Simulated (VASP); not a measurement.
# AlFe in VASP: further runs

The runs below take AlFe through work function, with PBE.

Program: VASP 6.6.1. These are calculated values, not measurements. Logs are shortened: lines on timing, memory, paths and dates and some standing lists are left out, and cuts for length are marked.

## (1) The slab as given

The cell holds a slab with vacuum, 12 atoms: a = 2.868 Å, b = 4.056 Å, c = 24.141 Å, α = 90.00°, β = 90.00°, γ = 90.00°.

The cell was built by a generator and needn't be a form met in nature.

## (2) Work function, PBE

INCAR

```
SYSTEM = AlFe
ALGO = Normal ; DIPOL = 0.5 0.5 0.500
EDIFF = 1E-7 ; ENCUT = 520
GGA = PE ; IDIPOL = 3
ISIF = 2 ; ISMEAR = 1
KPAR = 4 ; LASPH = .TRUE.
LCHARG = .TRUE. ; LDIPOL = .TRUE.
LREAL = .FALSE. ; LVACPOTAV = .TRUE.
LVHAR = .TRUE. ; LWAVE = .FALSE.
NELM = 150 ; PREC = Accurate
SIGMA = 0.1
```

KPOINTS

```
k-points
0
G
  13 10 1
  0 0 0
```

POSCAR

```
AlFe                                    
1.0
    2.8682400000      0.0000000000      0.0000000000
    0.0000000000      4.0563038900      0.0000000000
    0.0000000000      0.0000000000     24.1407433200
  Fe              Al            
     6     6
Direct
     0.0000000000000000    0.0000000000000000    0.2920369454918613
     0.0000000000000000    0.5000000000000000    0.3736728583842308
     0.0000000000000000    0.0000000000000000    0.4582907658709309
     0.0000000000000000    0.5000000000000000    0.5417092341290692
     0.0000000000000000    0.0000000000000000    0.6263271416157692
     0.0000000000000000    0.5000000000000000    0.7079630545081388
     0.5000000000000000    0.5000000000000000    0.2881285976538455
     0.5000000000000000    0.0000000000000000    0.3749696040437541
     0.5000000000000000    0.5000000000000000    0.4576671641787304
     0.5000000000000000    0.0000000000000000    0.5423328358212697
     0.5000000000000000    0.5000000000000000    0.6250303959562458
     0.5000000000000000    0.0000000000000000    0.7118714023461546
```

Potentials or basis: VASP PAW PBE potentials, release 64 (Fe, Al).

Run with:

```bash
$ cat potpaw_PBE.64/Fe/POTCAR potpaw_PBE.64/Al/POTCAR > POTCAR
$ mpirun -np 4 vasp_std > vasp.out
```

OUTCAR:

```text
SYSTEM = AlFe
   EDIFF = 1E-7
   ENCUT = 520
   GGA = PE
   ISIF = 2
   ISMEAR = 1
   LASPH = .TRUE.
   LREAL = .FALSE.
   NELM = 150
   PREC = Accurate

 ion  position               nearest neighbor table
   1  0.000  0.000  0.292-   8 2.46   8 2.46   7 2.49   7 2.49   7 2.49   7 2.49   2 2.83   2 2.83

   2  0.000  0.500  0.374-   9 2.48   9 2.48   8 2.48   8 2.48   8 2.48   8 2.48   7 2.51   7 2.51
                             1 2.83   1 2.83   3 2.88   3 2.88
   3  0.000  0.000  0.458-   8 2.47   8 2.47   9 2.48   9 2.48   9 2.48   9 2.48  10 2.48  10 2.48
                             4 2.86   4 2.86   2 2.88   2 2.88
   4  0.000  0.500  0.542-  11 2.47  11 2.47  10 2.48  10 2.48  10 2.48  10 2.48   9 2.48   9 2.48
                             3 2.86   3 2.86   5 2.88   5 2.88
   5  0.000  0.000  0.626-  10 2.48  10 2.48  11 2.48  11 2.48  11 2.48  11 2.48  12 2.51  12 2.51
                             6 2.83   6 2.83   4 2.88   4 2.88
   6  0.000  0.500  0.708-  11 2.46  11 2.46  12 2.49  12 2.49  12 2.49  12 2.49   5 2.83   5 2.83

   7  0.500  0.500  0.288-   1 2.49   1 2.49   1 2.49   1 2.49   2 2.51   2 2.51   8 2.92   8 2.92

   8  0.500  0.000  0.375-   1 2.46   1 2.46   3 2.47   3 2.47   2 2.48   2 2.48   2 2.48   2 2.48
                             9 2.85   9 2.85   7 2.92   7 2.92
   9  0.500  0.500  0.458-   2 2.48   2 2.48   3 2.48   3 2.48   3 2.48   3 2.48   4 2.48   4 2.48
                             8 2.85   8 2.85  10 2.88  10 2.88
  10  0.500  0.000  0.542-   5 2.48   5 2.48   4 2.48   4 2.48   4 2.48   4 2.48   3 2.48   3 2.48
                            11 2.85  11 2.85   9 2.88   9 2.88
  11  0.500  0.500  0.625-   6 2.46   6 2.46   4 2.47   4 2.47   5 2.48   5 2.48   5 2.48   5 2.48
                            10 2.85  10 2.85  12 2.92  12 2.92
  12  0.500  0.000  0.712-   6 2.49   6 2.49   6 2.49   6 2.49   5 2.51   5 2.51  11 2.92  11 2.92

  LATTYP: Found a simple orthorhombic cell.
 ALAT       =     2.8682400000
 B/A-ratio  =     1.4142135560
 C/A-ratio  =     8.4165702033

  Lattice vectors:

 A1 = (   2.8682400000,   0.0000000000,   0.0000000000)
 A2 = (   0.0000000000,   4.0563038900,   0.0000000000)
 A3 = (   0.0000000000,   0.0000000000,  24.1407433200)

Analysis of symmetry for initial positions (statically):
=====================================================================
 Subroutine PRICEL returns:
 Original cell was already a primitive cell.

 Routine SETGRP: Setting up the symmetry group for a
 simple orthorhombic supercell.

 Subroutine GETGRP returns: Found  8 space group operations
 (whereof  4 operations were pure point group operations)
 out of a pool of  8 trial point group operations.

The static configuration has the point symmetry C_2v.
 The point group associated with its full space group is D_2h.

Analysis of symmetry for dynamics (positions and initial velocities):
=====================================================================
 Subroutine PRICEL returns:
 Original cell was already a primitive cell.

 Routine SETGRP: Setting up the symmetry group for a
 simple orthorhombic supercell.

 Subroutine GETGRP returns: Found  8 space group operations
 (whereof  4 operations were pure point group operations)
 out of a pool of  8 trial point group operations.

The dynamic configuration has the point symmetry C_2v.
 The point group associated with its full space group is D_2h.

 Subroutine INISYM returns: Found  8 space group operations
 (whereof  4 operations are pure point group operations),
 and found     1 'primitive' translations

----------------------------------------------------------------------------------------

                                     Primitive cell

  volume of cell :     280.8643

  direct lattice vectors                    reciprocal lattice vectors
     2.868240000  0.000000000  0.000000000     0.348645859  0.000000000  0.000000000
     0.000000000  4.056303890  0.000000000     0.000000000  0.246529853  0.000000000
     0.000000000  0.000000000 24.140743320     0.000000000  0.000000000  0.041423745

  length of vectors
     2.868240000  4.056303890 24.140743320     0.348645859  0.246529853  0.041423745

  position of ions in fractional coordinates (direct lattice)
     0.000000000  0.000000000  0.292036945
     0.000000000  0.500000000  0.373672858
     0.000000000  0.000000000  0.458290766
     0.000000000  0.500000000  0.541709234
     0.000000000  0.000000000  0.626327142
[... 42 lines left out ...]
     0.000000000  0.000000000  0.000000000

 Subroutine IBZKPT returns following result:
 ===========================================

 Found     42 irreducible k-points:

 Following reciprocal coordinates:
            Coordinates               Weight
  0.000000  0.000000  0.000000      1.000000
  0.076923  0.000000  0.000000      2.000000
  0.153846  0.000000  0.000000      2.000000
  0.230769  0.000000  0.000000      2.000000
  0.307692  0.000000  0.000000      2.000000
  0.384615  0.000000  0.000000      2.000000
[... 16 lines left out ...]
  0.076923  0.300000  0.000000      4.000000
  0.153846  0.300000  0.000000      4.000000
 [... further k-points ...]
   k-points           NKPTS =     42   k-points in BZ     NKDIM =     42   number of bands    NBANDS=     40
   number of dos      NEDOS =    301   number of ions     NIONS =     12
   total plane-waves  NPLWV = 129600
   dimension x,y,z NGX =    24 NGY =   30 NGZ =  180
   dimension x,y,z NGXF=    48 NGYF=   60 NGZF=  360
   ions per type =               6   6
   NGX,Y,Z   is equivalent  to a cutoff of  13.91, 12.30, 12.40 a.u.
   NGXF,Y,Z  is equivalent  to a cutoff of  27.82, 24.59, 24.79 a.u.
 SYSTEM =  AlFe
   PREC   = accura    normal or accurate (medium, high low for compatibility)
   ISTART =      0    job   : 0-new  1-cont  2-samecut
   ICHARG =      2    charge: 1-file 2-atom 10-const
   ISPIN  =      1    spin polarized calculation?
   LNONCOLLINEAR =      F non collinear calculations
   LSORBIT =      F    spin-orbit coupling
   LASPH  =      T    aspherical Exc in radial PAW
   ENCUT  =  520.0 eV  38.22 Ry    6.18 a.u.   5.33  7.54 44.89*2*pi/ulx,y,z
   NELM   =    150;   NELMIN=  2; NELMDL= -5     # of ELM steps
   EDIFF  = 0.1E-06   stopping-criterion for ELM
   LREAL  =      F    real-space projection
   EDIFFG = 0.1E-05   stopping-criterion for IOM
   NSW    =      0    number of steps for IOM
   IBRION =     -1    ionic relax: 0-MD 1-quasi-New 2-CG
   NFREE  =      0    steps in history (QN), initial steepest desc. (CG)
   ISIF   =      2    stress and relaxation
   ISYM   =      2    0-nonsym 1-usesym 2-fastsym
   POTIM  = 0.5000    time-step for ionic-motion
   TEBEG  =    0.0;   TEEND  =   0.0 temperature during run
   PSTRESS=    0.0 pullay stress
   NELECT =      66.0000    total number of electrons
   NUPDOWN=      -1.0000    fix difference up-down
   EMIN   =  10.00;   EMAX   =-10.00  energy-range for DOS
   EFERMI =   0.00;   METHOD = LEGACY
   ISMEAR =     1;   SIGMA  =   0.10  broadening in eV -4-tet -1-fermi 0-gaus
   EFERMI_NEDOS =   21; number of points for ismear=-14 and -15
   IALGO  =     38    algorithm
   IMIX   =      4    mixing-type and parameters
     AMIX     =   0.40;   BMIX     =  1.00
     AMIX_MAG =   1.60;   BMIX_MAG =  1.00
  volume/ion in A,a.u.               =      23.41       157.95
  Fermi-wavevector in a.u.,A,eV,Ry     =   1.010239  1.909074 13.885860  1.020582
  Thomas-Fermi vector in A             =   2.143216
   LORBIT       =      0    0 simple, 1 ext, 2 COOP (PROOUT), +10 PAW based schemes
   GGA     = PE    functional components
   LHFCALC =     F    Hartree Fock is set to
   AEXX    =    0.0000 exact exchange contribution
   IVDW    =     0    specifies the selected vdW correction
   LEPSILON=     F    determine dielectric tensor
   LRPA    =     F    only Hartree local field effects (RPA)
 non-spin polarized calculation
 Methfessel and Paxton  Order N= 1 SIGMA  =   0.10
  energy-cutoff  :      520.00
  volume of cell :      280.86
 maximum number of plane-waves:      7603
 NGX is ok and might be reduce to    24
   NGX = 11   NGY = 15   NGZ = 89

 dipolmoment           0.000000      0.000000     -0.000000 electrons x Angstroem

 number of electron      65.9999985 magnetization

 dipolmoment           0.000000      0.000000      0.000000 electrons x Angstroem

 Free energy of the ion-electron system (eV)
  ---------------------------------------------------
  ext. energy  EPLUGINS =         0.00000000
  ---------------------------------------------------
  free energy    TOTEN  =       -72.24318213 eV

  energy without entropy =      -72.24020567  energy(sigma->0) =      -72.24218998

 E-fermi :   1.8030     XC(G=0):  -6.9866

 val. band max:        1.7995185649   @ k =   0.1538   0.4000   0.0000
 cond. band min:       1.8048908156   @ k =   0.3077   0.1000   0.0000
 fundamental gap:      0.0053722507
 Fermi energy:         1.8030153495

 k-point     1 :       0.0000    0.0000    0.0000
  band No.  band energies     occupation
      1      -8.3084      2.00000
      2      -7.6459      2.00000
      3      -6.5897      2.00000
      4      -5.3150      2.00000
      5      -3.9438      2.00000
      6      -3.0672      2.00000
[... 1021 lines left out ...]
     39       3.2646     -0.00000
     40       3.3550     -0.00000

 [... further k-points ...]

------------------------ aborting loop because EDIFF is reached ----------------------------------------

  FORCE on cell =-STRESS in cart. coord.  units (eV):
  Direction    XX          YY          ZZ          XY          YZ          ZX
  --------------------------------------------------------------------------------------
  -------------------------------------------------------------------------------------
  Total       -4.1882613     -3.0935952      0.0477163      0.0000000      0.0000000      0.0000000
  in kB      -23.8917381    -17.6472670      0.2721953      0.0000000      0.0000000      0.0000000
  external PRESSURE =     -13.7556033 kB  Pullay stress =       0.0000000 kB

 VOLUME and BASIS-vectors are now :
 -----------------------------------------------------------------------------
  energy-cutoff  :      520.00
  volume of cell :      280.86
      direct lattice vectors                 reciprocal lattice vectors
     2.868240000  0.000000000  0.000000000     0.348645859  0.000000000  0.000000000
     0.000000000  4.056303890  0.000000000     0.000000000  0.246529853  0.000000000
     0.000000000  0.000000000 24.140743320     0.000000000  0.000000000  0.041423745

 POSITION                                       TOTAL-FORCE (eV/Angst)
 -----------------------------------------------------------------------------------
      0.00000      0.00000      7.04999         0.000000      0.000000     -0.004550
      0.00000      2.02815      9.02074         0.000000      0.000000     -0.005765
      0.00000      0.00000     11.06348         0.000000      0.000000      0.009854
      0.00000      2.02815     13.07726         0.000000      0.000000     -0.009854
      0.00000      0.00000     15.12000         0.000000      0.000000      0.005765
      0.00000      2.02815     17.09075         0.000000      0.000000      0.004550
      1.43412      2.02815      6.95564         0.000000      0.000000     -0.003112
      1.43412      0.00000      9.05204         0.000000      0.000000      0.006542
      1.43412      2.02815     11.04843         0.000000      0.000000      0.000307
      1.43412      0.00000     13.09232         0.000000      0.000000     -0.000307
      1.43412      2.02815     15.08870         0.000000      0.000000     -0.006542
      1.43412      0.00000     17.18510         0.000000      0.000000      0.003112
 -----------------------------------------------------------------------------------
    total drift:                                0.000000      0.000000      0.000000

  FREE ENERGIE OF THE ION-ELECTRON SYSTEM (eV)
  ---------------------------------------------------
  free  energy   TOTEN  =       -72.2431821280 eV

  energy  without entropy=      -72.2402056706  energy(sigma->0) =      -72.24218998

 vacuum level on the upper side and lower side of the slab         6.485         6.485
```

It took 3.7 min on 4 MPI ranks of Intel Xeon Platinum 8488C (Sapphire Rapids), shared host; peak memory 0.6 GiB.

Results:

| Quantity | Value |
| --- | --- |
| Free energy | -72.2432 eV |
| Largest force | 0.010 eV/Å |
| Band gap on the k mesh | none (metal or under the smearing width) |
| Work function of the upper face | 4.68 eV |
| Work function of the lower face | 4.68 eV |

Forces in eV/Å, atoms in the order of the input:
```
Fe   0.000  0.000 -0.005
Fe   0.000  0.000 -0.006
Fe   0.000  0.000  0.010
Fe   0.000  0.000 -0.010
Fe   0.000  0.000  0.006
Fe   0.000  0.000  0.005
Al   0.000  0.000 -0.003
Al   0.000  0.000  0.007
Al   0.000  0.000  0.000
Al   0.000  0.000  0.000
Al   0.000  0.000 -0.007
Al   0.000  0.000  0.003
```

Spin polarisation is off, so any magnetic state and its effect on volume and gap are missing.

[end of part 1 of 2]
